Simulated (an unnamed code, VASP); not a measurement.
## Two plane-wave programs on In

Contents of INCAR:

```
ALGO = Normal
EDIFF = 1E-6
EDIFFG = -0.005
ENCUT = 600
GGA = PE
IBRION = 2
ISIF = 3
ISMEAR = -1
IVDW = 12
LASPH = T
LCHARG = F
LREAL = F
LWAVE = F
NELM = 80
NSW = 100
PREC = Accurate
SIGMA = 0.05
```

The input KPOINTS:

```
k-points
0
Gamma
  15 15 15
```

Contents of POSCAR:

```
In
1.0
    0.0000000000      2.1394200102      2.1394200102
    2.1394200102      0.0000000000      2.1394200102
    2.1394200102      2.1394200102      0.0000000000
In
1
Direct
    0.0000000000      0.0000000000      0.0000000000
```

Input for the unnamed code:

```yaml
crystal:
  lattice:
    - [0.0, 2.1394200102, 2.1394200102]
    - [2.1394200102, 0.0, 2.1394200102]
    - [2.1394200102, 2.1394200102, 0.0]
  atoms:
    - { symbol: In, position: [0.0, 0.0, 0.0] }
kpoints:
  mp_grid: { grid: [15, 15, 15] }
scf:
  occupations: { method: fermi_dirac, width: 0.05 }
hamiltonian:
  xc: pbe
  pseudopotentials: { kind: paw }
  dispersion: d3bj
output:
  forces: true
  stress: true
  write_density: true
  write_potential: true
  elf: true
  volumetric_format: npy
relax:
  f_tol: 0.005
  max_steps: 80
  cell: {}
```

This isn't the form of In at room conditions, which is tetragonal.

Alike in both runs: task relaxation of cell and atoms; functional PBE; dispersion D3(BJ); k mesh 15 × 15 × 15; occupations fermi-dirac, width 0.05 eV; no spin polarisation.

|  | VASP | unnamed code |
| --- | --- | --- |
| version | VASP 6.6.1 | unnamed code |
| potentials or method | VASP PAW PBE potentials, release 64 (In_d) | PAW with the unnamed code's default frozen-core files, scalar-relativistic |
| plane-wave cutoff (eV) | 600 | 420 |
| valence electrons in the cell | 13 | 13 |

```csv
,VASP,unnamed code,unnamed code less VASP
"gap on the k mesh at the Fermi level, each at its own relaxed structure (eV)",none,none,-
relaxed volume (Å³/atom),26.01,26.01,0.000
relaxed cell length with the largest relative difference (Å),3.326,3.326,0.0000
energy change over the relaxation (meV/atom),-370,-370,-0.1
```

A gap of «none» marks a metal or a gap that the smearing closes.

Caveats: the volume moved by over 15 % (VASP); pairwise dispersion overbinds metals, which lowers pressure and volume.

Run times:

|  | unnamed code | VASP |
| --- | --- | --- |
| wall time | 15 s | not given |
| run on | 1 thread | 1 core |
| processor | Arm Neoverse V1 | AMD EPYC 7R13 (Zen 3) |
| launch command | `dft run input.yaml --threads 1 --pin off --max-ram 2048MiB --backend cpu --events-out ev --progress --plain --runs-dir out` | `mpirun -np 1 vasp_std > vasp.out` |

Each run was timed once on a host shared with other jobs, which can slow it. The unnamed code's time covers its whole relaxation, of 8 steps. The unnamed code was a development build. These times show the scale of the cost.
